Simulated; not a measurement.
# MnCl2, rutile type: two electronic states of one cell

Aim: solve MnCl2, rutile type (a known structure type filled with other elements, at an estimated volume) from each of its saved states, at one geometry and mesh, and see which is lowest and how they differ.

Program: an electronic-structure code. Level of theory: DFT, PBE, plane waves, PAW. These are calculated values, not measurements.

### 1 The system as given

It takes space group P4_2/mnm (No. 136, tetragonal). The conventional cell has a = 6.062 Å, b = 6.062 Å, c = 3.985 Å, α = 90.00°, β = 90.00°, γ = 90.00°. Mn (site symmetry mmm) is surrounded by 6 Cl at 2.61 Å. Cl (site symmetry m2m) has 3 Mn at 2.61 Å as nearest neighbours.

Its coordinates follow in the input file.

The states: A, Mn1 up, Mn2 down (collinear spin); B, Mn1 up, Mn2 up (collinear spin). Each run reads its own saved solution as saved_state.

### 2 Run from state A

input.yaml

```yaml
crystal:
  lattice:
    - [6.06166904, 0.0, 0.0]
    - [0.0, 6.06166904, 0.0]
    - [0.0, 0.0, 3.9846483]
  atoms:
    - { symbol: Mn, position: [0.0, 0.0, 0.0], spin: 5.0 }
    - { symbol: Mn, position: [0.5, 0.5, 0.5], spin: -5.0 }
    - { symbol: Cl, position: [0.304, 0.304, 0.0] }
    - { symbol: Cl, position: [0.696, 0.696, 0.0] }
    - { symbol: Cl, position: [0.804, 0.196, 0.5] }
    - { symbol: Cl, position: [0.196, 0.804, 0.5] }
kpoints:
  mp_grid: { grid: [4, 4, 6], shift: [0, 0, 0] }
  band_path:
    path:
      - [0.0, 0.0, 0.0]
      - [0.0, 0.5, 0.0]
      - [0.5, 0.5, 0.0]
      - [0.0, 0.0, 0.0]
      - [0.0, 0.0, 0.5]
      - [0.0, 0.5, 0.5]
      - [0.5, 0.5, 0.5]
      - [0.0, 0.0, 0.5]
      - [0.0, 0.5, 0.0]
      - [0.0, 0.5, 0.5]
      - [0.5, 0.5, 0.0]
    npoints: 6
magnetization:
  spin_polarized: true
scf:
  occupations: { method: gaussian, width: 0.0118 }
  lower_state_search: "off"
  max_iter: 200
hamiltonian:
  pseudopotentials: { kind: paw }
  xc: pbe
basis:
  ecutwfc: 420
  fft_grid_basis: typed
output:
  forces: true
  stress: true
  eigenvalues: true
  bader: true
  populations: true
  elf: true
  write_potential: true
  volumetric_format: npy
  dos:
    e_range: [-12, 8]
    de: 0.05
    projected: { site_lists: { Cl: [Cl], Mn: [Mn] } }
checkpoint:
  read: saved_state
```

### 4 Run from state B

input.yaml: that of step 2 with these lines changed.

```diff
@@ -7,3 +7,3 @@
     - { symbol: Mn, position: [0.0, 0.0, 0.0], spin: 5.0 }
-    - { symbol: Mn, position: [0.5, 0.5, 0.5], spin: -5.0 }
+    - { symbol: Mn, position: [0.5, 0.5, 0.5], spin: 5.0 }
     - { symbol: Cl, position: [0.304, 0.304, 0.0] }
@@ -14,16 +14,2 @@
   mp_grid: { grid: [4, 4, 6], shift: [0, 0, 0] }
-  band_path:
-    path:
-      - [0.0, 0.0, 0.0]
-      - [0.0, 0.5, 0.0]
-      - [0.5, 0.5, 0.0]
-      - [0.0, 0.0, 0.0]
-      - [0.0, 0.0, 0.5]
-      - [0.0, 0.5, 0.5]
-      - [0.5, 0.5, 0.5]
-      - [0.0, 0.0, 0.5]
-      - [0.0, 0.5, 0.0]
-      - [0.0, 0.5, 0.5]
-      - [0.5, 0.5, 0.0]
-    npoints: 6
 magnetization:
```

(Steps that only read results are left out.)

Q: Predict the outcome of this session. Wanted: for each run, free energy; largest site moment; size of the net moment; gap; pressure; largest force.

As calculated:

```csv
state,free energy (meV/atom),largest site moment (μB),size of the net moment (μB/cell),gap (eV),pressure (GPa),largest force (eV/Å),SCF cycles
A,0.0,4.41,0.00,2.17,-3.1,0.05,8
B,19.8,4.46,10.00,1.69,-2.5,0.08,8
```

State A lies lowest, 19.8 meV per atom under state B. Gaps that take in a band path and gaps read on the mesh alone aren't sampled alike. At the same volume their pressures differ by 0.6 GPa. Every run converged, so convergence alone does not show that a state is the lowest.

The gaps are Kohn-Sham values of a semilocal functional, not quasiparticle or optical gaps. Such gaps usually fall short of the measured ones.

Of two timed runs behind this (inputs of 6 atoms), the shorter took 61 s of wall time and the longer 80 s, on one thread (processor not recorded). The program was a development build.
